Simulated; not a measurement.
Crystal: TiO.

```
CELL_PARAMETERS angstrom
3.00943 0.00000 0.00000
-1.50472 2.60625 0.00000
0.00000 0.00000 2.93706
ATOMIC_POSITIONS crystal
Ti 0.00000 0.00000 0.00000
O 0.66667 0.33333 0.50000
```

The cell comes from a database or a generator and needn't be the stable form of this composition.

Below is the output of the program for this cell. Logs are shortened: lines on timing, memory, paths and dates and some standing lists are left out, and cuts for length are marked.

```text
Warning: output.stress: scf.convergence.dr2_threshold = 1e-7 eV (the SCF's general default) is looser than the 2e-10 eV advised for a printed stress (1e-10 eV for each atom of the cell: 2). What an SCF threshold leaves in a stress goes as its square root, and in the free energy as the threshold itself, and one threshold admits the most on a small cell: of the crystals measured, under no hybrid functional and no lock of the moments, on runs that ended without the residual-converged pass, on stresses that held no estimate of that error, the worst erred by over 100 MPa in a component at 1e-7 eV an atom and by under 5 at 1e-10. Set scf.convergence.dr2_threshold to 2e-10 eV or tighter. The threshold is an SCF's pass mark: one that does not reach it within its budget of iterations ends unconverged, or closes short of it on a stop that the run arms, and scf.convergence.dr2_threshold's page says what that costs each kind of run
Warning: output.stress: scf.exx.energy_threshold = 1e-6 eV is looser than the 2e-8 eV advised for a stress under a hybrid functional (1e-8 eV for each atom of the cell: 2). Every SCF of the exchange loop can meet its threshold on dr2 while the loop round them stops early: no threshold on dr2 bounds what that leaves in the stress. Set scf.exx.energy_threshold to 2e-8 eV or tighter. The threshold is the loop's pass mark: a loop that does not reach it within its budget of cycles ends unconverged, and scf.exx.energy_threshold's page has the law
Warning: RAYON_NUM_THREADS=2 ignored (pool sized by the plan → 2); use --threads N
Engine: dft, x86_64-unknown-linux-gnu
Pseudopotentials: kind: paw
Pseudopotential: Ti, paw, valence charge 12, recommended cutoff 500 eV (meta_gga), Ti.paw
Pseudopotential: O, paw, valence charge 6, recommended cutoff 500 eV (meta_gga), O.paw
Functional definition: unnamed
  parameter a_1 = 0.35
  exchange = (1 - a_1)*r2scan_x + a_1*exact_x
  correlation = r2scan_c
Crystal: 2 atoms, lattice volume = 23.036 Å³
Basis set: ecut = 500 eV, 599 PW (Γ), exchange–correlation on 96×96×96 points (64 copies of the dense FFT grid, shifted against one another)
Bands: 13, of which v1, the nominal top of the filled ones, is band 9 counted from 1 (8 counted from 0)
Symmetry: 12 space group operations
Space group: P-6m2 (ITA 187), of the structure as read, at distance tolerance 2.8e-5 Å
k-points: 21 of 180 (time reversal used)
Non-local potential: Ti, projectors of the file, l = 0: 3, l = 1: 2, l = 2: 3, l = 3: 1
Non-local potential: O, projectors of the file, l = 0: 2, l = 1: 2, l = 2: 1
PAW form: soft (Blöchl's): semilocal exchange-correlation on the pseudo side does not see the compensation charge
PAW frozen core: Ti, regenerated for the run's functional, and the local potential with it (the file was generated under x = pbe(κ = 0.804, μ = 0.2195149727645171), c = pbe(β = 0.06672455060314922))
PAW frozen core: O, regenerated for the run's functional, and the local potential with it (the file was generated under x = pbe(κ = 0.804, μ = 0.2195149727645171), c = pbe(β = 0.06672455060314922))
PAW one-centre angular grid: Ti, 590 points (default); XC on 160 Gauss nodes
PAW one-centre angular grid: O, 302 points (default); XC on 160 Gauss nodes
Initial density: superposition of atomic densities (neutral atoms: chi_scale 0, normalization atom), corrected by the library's trained network
Initial wavefunctions: pseudopotential atomic-orbital guess
Functional: x = r2scan, c = r2scan; τ floored in thin density (d = 2e-4 eV/Å³), warm-up for x = 0.65 r2scan + 0.35 exact, c = r2scan; τ floored in thin density (d = 2e-4 eV/Å³)
[... 82 lines left out ...]
Frozen-core exchange: fock
Harris-Foulkes:  -3072.600351 eV  (|F-HF|=4.32e-9)
Internal energy: -3072.600351 eV  (E = F + TS)
E sigma→0 (E₀):  -3072.600351 eV
Entropy (-TS):   -0.000000 eV (-0.000 meV/atom)
Fermi energy:    14.217593 eV
--- Per-component energies (eV) ---
  E_band       = -228.128279
  E_kinetic    = 445.023393
  E_local      = -1024.369120  (includes V_loc(G=0)·N_el)
  E_nonlocal   = 50.510279
  E_hartree    = 395.938545
  E_xc         = -113.733534
  E_vxc        = -157.987671  (∫ρ·V_xc dr)
  E_exx        = -92.494378  (= α·E_x^exact, valence–valence)
  E_paw        = -1172.107618  (= ΣΔE_a)
  E_vpaw       = -156.311750  (= ΣTr[D̂ρ^β])
  E_aug_tail   = 0.001148  (compensation charges beyond the density's cutoff)
  E_vtau       = 8.116315  (kinetic-family band-sum trace: ∫τ·v_τ [+ j·A + Jᵃ·Aᵃ] dr)
  E_ewald      = -1560.945093
  E_core_change = -0.423971  (= ΣΔE_core)
  E_smearing   = -0.000000  (= −TS)
  E_closure    = 0.000000  (closes the sum)
  Σ components = -3072.600351   (vs F -3072.600351, Δ=4.55e-13)
--- Forces (eV/Å), atoms counted from 1 ---
  atom   1  Ti     0.00000000    -0.00000000     0.00000000
  atom   2  O      0.00000000     0.00000000     0.00000000
  max |Σ_I F_I| component: 3.70e-17 eV/Å
--- Stress (GPa, compression-positive) ---
      -41.163783       0.000000       0.000000
        0.000000     -41.163783       0.000000
        0.000000       0.000000     -32.095008
  P = ⅓ Tr σ = -38.1409 GPa (-381.409 kbar)
--- Band table (eV; the first three rows and the last of 21) ---
  k-point 0: bands = ["-52.8074", "-26.0604", "-25.9377", "-25.9377", "-11.7015", "6.6803", "6.6803", "6.9481", "9.8437", "15.6544", "16.6474", "16.6474", "17.8542"]
  k-point 1: bands = ["-52.7930", "-26.2203", "-25.9269", "-25.9269", "-11.3932", "5.0837", "6.8308", "6.8308", "11.5467", "15.8096", "15.8096", "16.9222", "17.9996"]
  k-point 2: bands = ["-52.7695", "-26.4714", "-25.9095", "-25.9095", "-10.8658", "3.1533", "7.0759", "7.0759", "13.6292", "15.0252", "15.0252", "17.5967", "17.5967"]
  k-point 20: bands = ["-52.6984", "-26.3204", "-26.2252", "-26.2164", "-10.6527", "4.2422", "4.5989", "5.7405", "12.6471", "16.7446", "17.3740", "18.1611", "18.8997"]
```

Problem. What input gives this log?

Solution. Single point with r2SCAN0 form with a typed share of exact exchange, no spin polarisation. The files as run (others can give the same):

input.yaml
```yaml
crystal:
  lattice:
    - [3.00943415, 0.0, 0.0]
    - [-1.50471708, 2.60624643, 0.0]
    - [0.0, 0.0, 2.93705863]
  atoms:
    - { symbol: Ti, position: [0.0, 0.0, 0.0] }
    - { symbol: O, position: [0.6666666667, 0.3333333333, 0.5] }
hamiltonian:
  xc: { exchange: r2scan, correlation: r2scan, exx: { coeff: 0.35 } }
  pseudopotentials: { kind: paw }
kpoints:
  mp_grid: { grid: [6, 6, 5] }
scf:
  occupations: { method: fermi_dirac, width: 0.05 }
output:
  forces: true
  stress: true
  eigenvalues: true
```

Potentials or basis: built-in PAW.
Command:
```sh
$ dft run input.yaml --threads 2 --pin off --max-ram 5632MiB --backend cpu --events-out ev --progress --plain --runs-dir out
```

Caveat: the k mesh is coarse (spacing up to 0.43 Å⁻¹), so the values aren't converged, least of all with exact exchange; the pressure on the cell as given is tens of GPa; odd divisions of the mesh miss points on the zone boundary, where band edges often lie, so the gap on the mesh can be too wide; the PAW data sets come from PBE, with cores solved anew for the run's functional, which leaves a small shift of forces and pressure; the thresholds are loose for stress.

Time and hardware: the run behind this (2 atoms in its input) took 40 s on 2 threads of Intel Xeon Platinum 8259CL (Skylake/Cascade Lake), with a peak memory of 1.1 GiB. The host was shared, and the program was a development build.
